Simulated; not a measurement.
Put Li₆Sn in Im-3m (No. 229): Li on 12d; Sn on 2a.

All numbers below come from DFT PBE, scalar-relativistic, plane waves, PAW. Cutoff 420 eV, Γ-centred mesh, Gaussian smearing, no spin polarisation.

The zero of energy is the elements' standard structures at the same level; no fitted shifts are applied. The references include grey tin.

Question: Predict the relaxed structure.

Answer:

Space group Im-3m (No. 229). a = 6.855 Å, b = 6.855 Å, c = 6.855 Å, α = 90.00°, β = 90.00°, γ = 90.00°
```tsv
atom	site	symmetry	x	y	z
Li	12d	-4m.2	0.2500	0.0000	0.5000
Sn	2a	m-3m	0.0000	0.0000	0.0000
```

Around Li lie 4 Li at 2.42 Å, 2 Li at 3.43 Å and 4 Sn at 3.83 Å; around Sn lie 24 Li at 3.83 Å (long against covalent radii, as for large ions).

Question: Where does its energy lie, and is it a metal?

Answer: The energy over the elements is +0.38 eV/atom. The gap on the 8×8×8 mesh of the 7-atom cell is 0 eV (a metal). It can't be a ground state, since the elements alone are lower.

The last run used Gaussian smearing of 0.10 eV. A structure relaxed within its symmetry needn't be a true minimum. Another cell of Li6Sn relaxed alike, in Im-3m, lies 90 meV/atom lower, so this cell isn't the stable form at this level.

Wall time of the runs with 7 atoms in the input, where recorded: PBE single point, 1.1 s; PBE cell relaxation (3 runs), 5.8 to 17 s each. They ran on one thread of AMD EPYC 7R13 (Zen 3). This isn't a like-for-like benchmark. The hosts were shared with other jobs. The program was a development build.
